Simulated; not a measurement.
Piezoelectric tensor of GeF4

These are results of an electronic-structure code, DFT PBE, scalar-relativistic, plane waves, PAW, not measurements. Settings: 420 eV plane-wave cutoff, Γ-centred 6×6×6 mesh, fixed occupations. No spin polarisation.

Relaxed structure:
```yaml
crystal:
  lattice:
    - [-2.91617, 2.91617, 2.94209]
    - [2.91617, -2.91617, 2.94209]
    - [2.91617, 2.91617, -2.94209]
  atoms:
    - { symbol: Ge, position: [0.00000, 0.00000, 0.00000] }
    - { symbol: F, position: [0.33777, 0.33777, 0.33942] }
    - { symbol: F, position: [0.00165, 0.66223, 0.00000] }
    - { symbol: F, position: [0.66223, 0.00165, 0.00000] }
    - { symbol: F, position: [0.99835, 0.99835, 0.66058] }
```

It comes from a database structure that was distorted and then relaxed. It needn't be the stable form of this composition. No dispersion correction is applied, so modes and constants that involve weak contacts between layers, chains or molecules come out too soft.

Problem. Give the relaxed-ion proper piezoelectric stress tensor e_iJ (C/m², Voigt columns xx yy zz yz xz xy).

Solution.
```
x   0.000 0.000 0.000 0.114 0.000 0.000
y   0.000 0.000 0.000 0.000 0.114 0.000
z   0.000 0.000 0.000 0.000 0.000 0.115
```
Signs follow the orientation of the cell as given.

Problem. With the elastic constants (GPa, Voigt order)
```
3.9 2.3 2.2 0.0 0.0 0.0
2.3 3.9 2.2 0.0 0.0 0.0
2.2 2.2 3.8 0.0 0.0 0.0
0.0 0.0 0.0 2.3 0.0 0.0
0.0 0.0 0.0 0.0 2.3 0.0
0.0 0.0 0.0 0.0 0.0 2.4
```
find the strain coefficients d = e·C⁻¹ (pC/N).

Solution.
```
x    0.0  0.0  0.0 49.1  0.0  0.0
y    0.0  0.0  0.0  0.0 49.1  0.0
z    0.0  0.0  0.0  0.0  0.0 48.6
```

The PBE elastic-constant run behind this (5 atoms in its input) needed 5.3 min on one thread of Intel Xeon 6975P-C (Granite Rapids), with a peak memory of 0.57 GiB. Launch command: `dft run input.yaml --threads 1 --pin off --max-ram 2560MiB --backend cpu --events-out ev --progress --plain --runs-dir out`. The host was shared, and the program was a development build.
